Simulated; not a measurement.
Cu Kα1 powder pattern (kinematic, no thermal factors).
```tsv
2θ (°)	relative intensity
18.81	21
25.81	16
32.89	17
35.45	44
37.50	100
38.16	27
40.43	6
42.27	42
49.13	11
51.24	3
53.06	20
54.57	4
58.02	2
58.73	3
61.78	23
63.85	3
64.99	19
68.33	10
68.97	18
70.50	4
72.22	1
74.98	1
75.01	5
77.94	1
80.01	24
81.65	3
83.10	1
84.14	9
84.33	6
84.36	2
87.42	5
```

The pattern is computed from a structure relaxed with the program, DFT PBE, scalar-relativistic, plane waves, PAW. No spin polarisation. Its elements are As, Ga.

Give the structure.

GaAs5.
Space group P6/mmm (No. 191). a = 5.442 Å, b = 5.442 Å, c = 5.061 Å, α = 90.00°, β = 90.00°, γ = 120.00°
```
atom  site  symmetry       x       y       z
  Ga    1a     6/mmm  0.0000  0.0000  0.0000
  As    2c      -6m2  0.3333  0.6667  0.0000
  As    3g       mmm  0.5000  0.0000  0.5000
```

A pattern alone doesn't exclude other cells with like lines; this is the one computed.

Another cell of GaAs5 relaxed alike, in P6/mmm, lies 145 meV/atom lower, so this cell isn't the stable form at this level.

The cell was found from a structure generator's guess, not taken from experiment.

Wall-clock times with 6 atoms in the input, where recorded: PBE single point, 2.8 min; PBE cell relaxation (2 runs), 2.7 to 3 min each. They ran on one thread of Intel Xeon Platinum 8259CL (Skylake/Cascade Lake). Each time covers all that its run computed. The hosts were shared, and the program was a development build.
